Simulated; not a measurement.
# Structure optimisation: iron, dhcp

Computed with DFT, r2SCAN, plane waves (500 eV) with PAW, scalar-relativistic. (PAW data from PBE, frozen cores regenerated.)

k-point mesh 14×14×4, Fermi-Dirac smearing 0.1 eV, no spin polarisation. Cell and atoms relax.

Starting structure:

```xyz
4
Lattice="2.5538 0.0000 0.0000 -1.2769 2.2116 0.0000 0.0000 0.0000 8.3406" Properties=species:S:1:pos:R:3 pbc="T T T"
Fe    0.0000    0.0000    0.0000
Fe    0.0000    0.0000    4.1703
Fe    0.0000    1.4744    2.0851
Fe    1.2769    0.7372    6.2554
```

Problem. The pressure at the start is -36.6 GPa. By how much does the volume change?

Solution. From 11.78 to 9.92 Å³ per atom, -15.8 %. The final cell has a = 2.424 Å, c = 7.800 Å (c/a = 3.218).

Problem. How much energy does the relaxation gain?

Solution. 251.0 meV per atom.

Spin polarisation is off here; a magnetic state may lie lower.

Run time: the r2SCAN relaxation behind this (4 atoms in its input) took 2.2 min of wall time on one thread of Intel Xeon Platinum 8259CL (Skylake/Cascade Lake). The host was shared with other jobs. The program was a development build.
